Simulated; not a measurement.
An input (plane waves, PAW) for ThAu2 (AlB2-type structure) that has something wrong with it:

```yaml
crystal:
  lattice:
    - [4.715045711786, 0.0, 0.0]
    - [-2.357522855893, 4.083349366412, 0.0]
    - [0.0, 0.0, 3.3377215328]
  atoms:
    - { symbol: Th, position: [0.0, 0.0, 0.0] }
    - { symbol: Au, position: [0.3333333333333, 0.6666666666667, 0.5] }
    - { symbol: Au, position: [0.6666666666667, 0.3333333333333, 0.5] }
basis:
  ecutwfc: 420
  ecutrho_ratio: 4
kpoints:
  mp_grid: { grid: [8, 8, 10] }
hamiltonian:
  xc: lda
scf:
  occupations: { method: gaussian, width: 0.05 }
  conv_thr: 60
  max_iter: 100
output:
  forces: true
  stress: true
```

Launched as:
```sh
dft run input.yaml --threads 4 --pin off --max-ram 4096MiB --backend cpu --events-out ev --progress --plain --runs-dir out
```

Q: What is wrong with it?

A: A keyword of another program. Against the sound input: scf.conv_thr: 60 (the cap on iterations is only a precaution).

What the program printed:

```
Error: YAML parse error: error: line 19 column 3: unknown field `conv_thr`, expected one of max_iter, algorithm, n_extra_bands, self_checks, convergence, lower_state_search, omitted_lower_state_checks, lower_solution_reach, mixing, occupations, eigensolver, initial_density, exx
  --> <input>:19:3
   |
```

The input was refused before any iteration. It ran for 0.03 s on 4 threads of Arm Neoverse N1, with other jobs on the host, peak memory 0.027 GiB. The run before the change (LDA, 420 eV, 8×8×10 mesh) gave:

```tsv
run	P (GPa)	gap on the mesh (eV)	cell moment (μB)	largest force component (eV/Å)
sound	-0.1	metal	–	0.000
```

The start was a prototype's sites filled with these elements; the Crystallography Open Database holds the compound in this structure.
